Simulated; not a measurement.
BeH₂: phonons across the zone

All numbers below come from DFT PBE, scalar-relativistic, plane waves, PAW. Cutoff 420 eV, 4×4×6 k-points (Γ-centred), fixed occupations. No spin polarisation. Phonons by linear response, acoustic sum rule imposed.

Relaxed structure:
```
CELL_PARAMETERS angstrom
3.23236 -7.02419 0.00000
3.23236 7.02419 0.00000
0.00000 0.00000 4.59048
ATOMIC_POSITIONS crystal
Be 0.00872 0.40011 0.75000
Be 0.40011 0.00872 0.25000
Be 0.59989 0.99128 0.75000
Be 0.99128 0.59989 0.25000
Be 0.44147 0.55853 0.75000
Be 0.55853 0.44147 0.25000
H 0.84084 0.15916 0.75000
H 0.00000 0.50000 0.50000
H 0.00000 0.50000 0.00000
H 0.20185 0.41680 0.75000
H 0.50000 0.00000 0.00000
H 0.50000 0.00000 0.50000
H 0.15916 0.84084 0.25000
H 0.41680 0.20185 0.25000
H 0.58320 0.79815 0.75000
H 0.79815 0.58320 0.25000
H 0.50000 0.50000 0.50000
H 0.50000 0.50000 0.00000
```

It was reached by relaxing an invented guess, and it needn't be the stable form of this composition. The q mesh is coarse, so values between its points are rough.

Force constants from linear response on a 1×1×2 q mesh.

Question: Is the structure dynamically stable on the q mesh?

Answer: No: at q = (0.000, 0.000, 0.000) a mode is imaginary, 378i cm⁻¹.

Question: Give the frequencies (cm⁻¹) at the zone-boundary points of high symmetry (interpolated where a point lies off the q mesh).

Answer:
| point | q | frequencies |
| --- | --- | --- |
| Y | -0.500 0.500 0.000 | 329i 318i 292i 230i 137i 89i 120 142 155 168 182 184 204 260 313 360 394 430 482 501 502 539 542 546 556 580 617 621 634 642 656 672 673 687 701 710 856 882 910 932 1072 1073 2083 2105 2207 2209 2218 2224 2242 2249 2264 2308 2334 2377 |
| C0 | -0.303 0.697 0.000 | 348i 321i 276i 245i 58i 35i 51 84 143 180 238 239 272 285 288 332 362 437 450 475 522 530 548 554 569 587 610 622 642 648 651 665 668 680 700 706 879 896 904 922 1062 1075 2078 2138 2194 2207 2220 2222 2242 2246 2251 2324 2337 2354 |
| SIGMA0 | 0.303 0.303 0.000 | 348i 321i 276i 245i 58i 35i 51 84 143 180 238 239 272 285 288 332 362 437 450 475 522 530 548 554 569 587 610 622 642 648 651 665 668 680 700 706 879 896 904 922 1062 1075 2078 2138 2194 2207 2220 2222 2242 2246 2251 2324 2337 2354 |
| Z | 0.000 0.000 0.500 | 173i 173i 142i 142i 147 147 195 195 246 246 254 254 351 351 434 434 450 450 454 454 483 483 500 500 527 527 581 581 588 588 661 661 683 683 724 724 868 868 919 919 1060 1060 2091 2091 2168 2168 2208 2208 2294 2294 2308 2308 2358 2358 |
| A0 | 0.303 0.303 0.500 | 188i 188i 166i 166i 62 62 226 226 271 271 336 336 374 374 427 427 435 435 443 443 455 455 478 478 526 526 571 571 609 609 662 662 680 680 716 716 887 887 908 908 1060 1060 2091 2091 2183 2183 2200 2200 2289 2289 2327 2327 2338 2338 |
| E0 | -0.303 0.697 0.500 | 188i 188i 166i 166i 62 62 226 226 271 271 336 336 374 374 427 427 435 435 443 443 455 455 478 478 526 526 571 571 609 609 662 662 680 680 716 716 887 887 908 908 1060 1060 2091 2091 2183 2183 2200 2200 2289 2289 2327 2327 2338 2338 |
| T | -0.500 0.500 0.500 | 207i 207i 184i 184i 120i 120i 140 140 314 314 384 384 401 401 431 431 443 443 453 453 469 469 483 483 485 485 559 559 606 606 669 669 673 673 725 725 869 869 919 919 1062 1062 2092 2092 2170 2170 2208 2208 2294 2294 2314 2314 2349 2349 |
| S | 0.000 0.500 0.000 | 374i 294i 290i 230i 129i 17 110 141 166 179 188 212 223 272 311 407 415 425 451 464 481 512 548 572 577 595 598 620 630 657 661 664 666 677 700 705 887 894 902 923 1060 1075 2080 2149 2185 2207 2221 2221 2242 2245 2249 2327 2337 2348 |
| R | 0.000 0.500 0.500 | 194i 194i 113i 113i 77 77 243 243 255 255 292 292 397 397 413 413 438 438 442 442 450 450 474 474 541 541 572 572 607 607 660 660 681 681 714 714 890 890 906 906 1060 1060 2090 2090 2185 2185 2198 2198 2288 2288 2329 2329 2336 2336 |

The PBE phonon run behind this took 11 min on one thread of Arm Neoverse V2, with a peak memory of 1.3 GiB. The command was `dft run input.yaml --threads 1 --pin off --max-ram 2560MiB --backend cpu --events-out ev --progress --plain --runs-dir out`. The host was shared, so the time is rough. The program was a development build.
